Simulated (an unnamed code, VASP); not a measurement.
# Two plane-wave programs on ZrS2

```
Zr S
1.0
     1.94651    1.06201    5.98935
    -1.94651    1.06201    5.98935
     0.00000   -2.12402    5.98935
Zr S
1 2
Cartesian
  0.0000 0.0000 0.0000
  0.0000 0.0235 4.5980
  0.0000 -0.0235 13.3701
```

Change from the starting cell: uniaxial_x strain +5.8%.

Alike in both runs: task single point; functional r2SCAN; k mesh 8 × 8 × 8; no spin polarisation.

```csv
,VASP,unnamed code
version,VASP 6.6.1,unnamed code
potentials or method,"VASP PAW PBE potentials, release 64 (Zr_sv, S)","plane waves, PAW"
plane-wave cutoff (eV),520,500
occupations,"gaussian, width 0.01 eV",fixed
valence electrons in the cell,24,24
```

VASP gave:

- gap on the k mesh at the Fermi level (eV): 1.24
- pressure (GPa): -2.2
- largest component of the traceless stress (GPa): 3.95
- rms of the force components (eV/Å): 0.013

Task: Which values does the unnamed code return?

Result: gap on the k mesh at the Fermi level (eV): 1.24; pressure (GPa): -2.2; largest component of the traceless stress (GPa): 3.93; rms of the force components (eV/Å): 0.015.

Atom by atom the forces differ by 0.002 eV/Å (rms over components).

Caveats: the PAW data sets were made with another functional, which shifts forces and pressure a little (VASP). A k mesh can miss the band edges.

Time and hardware:

- unnamed code: 7.2 s of wall time on 4 threads of an Arm Neoverse V1, started by `dft run input.yaml --threads 4 --pin off --max-ram 3686MiB --backend cpu --events-out ev --progress --plain --runs-dir out`.

Each time is that of a single run on a shared host, so it is rough. A time includes anything else that the run computed. The unnamed code was a development build. These times show the scale of the cost.
